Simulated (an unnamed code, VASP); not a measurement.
Two plane-wave programs on SiGe

```
CELL_PARAMETERS angstrom
3.87600 0.00000 0.00000
-1.93800 3.35671 0.00000
0.00000 0.00000 28.00000
ATOMIC_POSITIONS crystal
Si 0.33333 0.66667 0.50511
Ge 0.66667 0.33333 0.49489
```

Alike in both runs: task single point; functional PBE; dispersion D3(BJ); k mesh 12 × 12 × 1; occupations gaussian, width 0.1 eV; no spin polarisation.

|  | VASP | unnamed code |
| --- | --- | --- |
| version | VASP 6.6.1 | unnamed code |
| potentials or method | VASP PAW PBE potentials, release 64 (Si, Ge_d) | scalar-relativistic, plane waves, PAW |
| plane-wave cutoff (eV) | 520 | 420 |
| valence electrons in the cell | 18 | 18 |

VASP gave:

```
gap on the k mesh at the Fermi level (eV) : 0.01
least direct gap on the mesh (eV)         : 0.01
rms of the force components (eV/Å)        : 0.234
```

Question: Estimate the unnamed code's values.

Answer: gap on the k mesh at the Fermi level (eV): 0.01; least direct gap on the mesh (eV): 0.01; rms of the force components (eV/Å): 0.237.

Atom by atom the forces differ by 0.004 eV/Å (rms over components).

PBE gaps usually lie below the measured ones, often by a third to a half.

Cost of the runs:

- unnamed code: 9.1 s of wall time on 1 thread of an Arm Neoverse V1, started by `dft run input.yaml --threads 1 --pin off --max-ram 3072MiB --backend cpu --events-out ev --progress --plain --runs-dir out`.

Each run was timed once on a host shared with other jobs, which can slow it. A run may also have computed things that aren't shown. The unnamed code was a development build.
